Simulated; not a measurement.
# Mg started on a Nb site and a Nb vacancy, 6.90 Å apart on the ideal sites in cubic perovskite KNbO3, 39 atoms, charge 0

All numbers below come from DFT, PBEsol, PAW, plane waves.

Command:

```sh
dft run in.yaml --threads 8 --pin off --max-ram 118750MiB --runs-dir r --events-out ev --progress --plain --backend cuda --devices 0, --max-vram 170GiB
```

The input less its lattice and atoms (starting moments on atoms near the defect: 2 μB in all):

```yaml
crystal:
  symmetry: { detect: false }
kpoints:
  mp_grid: { grid: [1, 1, 1], shift: [0.25, 0.25, 0.25] }
hamiltonian:
  xc: pbesol
magnetization:
  spin_polarized: true
  initial_magnetization: 2
  spin_locking: { lock_magnetization: hard }
scf:
  occupations: { method: fermi_dirac, width: 0.01 }
relax:
  f_tol: 0.03
  max_steps: 80
  escape_saddle: false
  adjacent_minimum: "off"
output:
  forces: true
  eigenvalues: true
  populations: true
```

Start:

```xyz
39
Lattice="7.9730 0.0000 0.0000 0.0000 7.9730 0.0000 0.0000 0.0000 7.9730" Properties=species:S:1:pos:R:3 pbc="T T T"
K     7.9494    7.9552    7.9726
K     7.9593    7.9482    4.0025
K     0.0073    4.0201    7.9499
K     7.9542    3.9884    3.9873
K     3.9638    7.9724    0.0261
K     3.9882    0.0087    3.9966
K     4.0219    3.9858    0.0011
K     4.0131    3.9942    4.0073
Mg    1.9892    1.9977    2.0030
Nb    1.9907    1.9985    6.0090
Nb    1.9594    5.9718    2.0152
Nb    1.9769    5.9912    6.0206
Nb    5.9711    1.9592    2.0026
Nb    5.9802    2.0067    5.9996
Nb    5.9605    5.9950    2.0056
O     1.9861    1.9918    0.0080
O     1.9925    1.9945    3.9743
O     1.9900    5.9842    7.9667
O     1.9991    5.9510    3.9871
O     5.9940    1.9861    0.0109
O     5.9606    1.9907    4.0224
O     5.9906    5.9585    7.9518
O     5.9956    5.9863    3.9928
O     0.0121    2.0107    1.9874
O     0.0027    1.9914    5.9486
O     0.0299    5.9473    2.0031
O     0.0060    6.0262    6.0314
O     3.9630    1.9602    1.9978
O     3.9798    2.0243    5.9580
O     3.9924    5.9497    1.9832
O     3.9792    5.9974    5.9498
O     1.9827    7.9722    2.0131
O     2.0071    7.9694    5.9894
O     1.9475    3.9954    1.9845
O     1.9622    3.9762    5.9473
O     5.9857    0.0177    1.9999
O     5.9627    0.0146    5.9976
O     5.9585    3.9788    1.9707
O     5.9887    3.9989    5.9737
```

Steps:

```csv
step,energy less the first (eV),largest force component (eV/Å)
start,0.000,2.002
1,-0.911,0.878
2,-1.153,0.244
3,-1.188,0.425
4,-1.222,0.501
5,-1.258,0.277
6,-1.281,0.444
7,-1.293,0.126
8,-1.298,0.098
9,-1.300,0.092
10,-1.302,0.048
11,-1.303,0.039
12,-1.304,0.022
```

A structure on the way, about -1.15 eV from the start:

```xyz
39
Lattice="7.9730 0.0000 0.0000 0.0000 7.9730 0.0000 0.0000 0.0000 7.9730" Properties=species:S:1:pos:R:3 pbc="T T T"
K     7.9308    7.9364    7.9627
K     7.9347    7.9453    4.0266
K     7.9240    4.0275    7.9398
K     7.9134    4.0145    4.0345
K     4.0396    7.9219    7.9468
K     4.0153    7.9332    4.0259
K     4.0432    4.0360    7.9312
K     4.0227    4.0089    4.0295
Mg    1.9872    1.9946    1.9966
Nb    1.9947    2.0046    6.0558
Nb    1.9676    5.9700    2.0025
Nb    1.9864    5.9802    5.9850
Nb    5.9860    1.9708    1.9967
Nb    5.9709    1.9877    5.9846
Nb    5.9587    5.9738    2.0667
O     2.0100    2.0022    7.9221
O     1.9862    1.9826    4.0305
O     1.9861    5.9856    7.9722
O     1.9665    5.9668    3.9777
O     5.9766    1.9950    0.0150
O     5.9600    1.9805    3.9728
O     6.0299    6.0033    0.1134
O     5.9702    5.9951    3.9028
O     7.9118    2.0075    2.0077
O     0.0032    1.9963    5.9871
O     7.9693    5.9904    2.0073
O     0.0974    5.9992    5.9965
O     4.0358    1.9927    1.9847
O     3.9732    1.9957    5.9717
O     3.9815    5.9818    1.9924
O     3.8566    5.9589    5.9504
O     2.0090    7.9155    2.0057
O     1.9950    0.0165    5.9740
O     1.9938    4.0467    1.9770
O     1.9813    3.9719    5.9569
O     5.9779    0.0064    1.9961
O     5.9942    0.1135    5.9725
O     5.9743    3.9941    1.9828
O     5.9578    3.8633    5.9402
```

End:

```xyz
39
Lattice="7.9730 0.0000 0.0000 0.0000 7.9730 0.0000 0.0000 0.0000 7.9730" Properties=species:S:1:pos:R:3 pbc="T T T"
K     7.9548    7.9630    7.9599
K     7.9215    7.9348    4.0356
K     7.9539    3.9998    7.9595
K     7.9199    4.0246    4.0352
K     4.0319    7.9188    7.9291
K     4.0241    7.9269    4.0442
K     4.0345    4.0452    7.9334
K     4.0304    4.0461    4.0512
Mg    1.9582    1.9654    1.9722
Nb    2.0041    2.0048    6.0812
Nb    1.9987    6.0798    1.9779
Nb    1.9559    5.9621    5.9489
Nb    6.0695    1.9866    1.9839
Nb    5.9583    1.9842    5.9700
Nb    5.9576    5.9709    2.1094
O     2.0085    2.0002    7.9113
O     2.0161    2.0219    4.0046
O     1.9777    5.9477    0.0218
O     1.9328    5.9600    3.9848
O     5.9343    1.9877    0.0083
O     5.9455    1.9843    3.9565
O     6.1057    5.9671    0.0235
O     5.9710    5.9769    3.9079
O     7.8993    2.0067    1.9960
O     0.0042    1.9978    5.9539
O     7.9699    5.9556    1.9759
O     0.0653    5.9949    6.1184
O     3.9900    2.0435    2.0197
O     3.9801    1.9877    5.9561
O     3.9873    5.9632    1.9585
O     3.8273    5.9935    6.0292
O     2.0053    7.9078    2.0166
O     1.9663    0.0197    5.9414
O     2.0340    3.9970    2.0474
O     1.9739    3.9753    5.9544
O     5.9412    7.9677    1.9427
O     6.0172    0.1137    5.9932
O     5.9577    4.0052    1.9329
O     5.9885    3.8520    5.9751
```

Self-consistency was reached.

Time: 28 s of wall time on one NVIDIA GB200 with 8 processor threads, on a host shared with other runs; peak host memory 1.8 GiB.

How much energy did the relaxation gain, and which atom moved most?

1.30 eV in 12 steps, from a start with small random displacements (the gain also holds any tilting of the ideal host); atom 31 (O) moved 0.17 Å, the median atom 0.07 Å (drift of the whole cell removed).

The moment started at 2 μB and ended at 2.0 μB; no other spin state is shown. The program warned that the state may not be the lowest. The one k point has no symmetry partners, which can distort the end along one axis.
